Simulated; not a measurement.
# Relaxing molybdenum (omega (AlB2-type))

The calculation used DFT, r2SCAN, plane waves (500 eV) with PAW, scalar-relativistic. (PAW data from PBE, frozen cores regenerated.)

k-point mesh 8×8×11, Fermi-Dirac smearing 0.1 eV, no spin polarisation. Cell and atoms relax.

Starting structure:

```cif
data_structure
_symmetry_space_group_name_H-M 'P 1'
_symmetry_Int_Tables_number 1
_cell_length_a 4.4494
_cell_length_b 4.4494
_cell_length_c 2.7275
_cell_angle_alpha 90.000
_cell_angle_beta 90.000
_cell_angle_gamma 120.000
_cell_volume 46.76
loop_
_atom_site_label
_atom_site_type_symbol
_atom_site_fract_x
_atom_site_fract_y
_atom_site_fract_z
_atom_site_occupancy
Mo1 Mo 0.00000 0.00000 0.00000 1
Mo2 Mo 0.33333 0.66667 0.50000 1
Mo3 Mo 0.66667 0.33333 0.50000 1
```

Question: The pressure at the start is 5.4 GPa. By how much does the volume change?

Answer: From 15.59 to 15.94 Å³ per atom, 2.2 %. The final cell has a = 4.655 Å, c = 2.548 Å (c/a = 0.547).

Question: How much energy does the relaxation gain?

Answer: 137.3 meV per atom.

The r2SCAN relaxation behind this (3 atoms in its input) took 67 s of wall time on one thread of Intel Xeon Platinum 8259CL (Skylake/Cascade Lake). The host was shared, so the time is rough. The program was a development build.
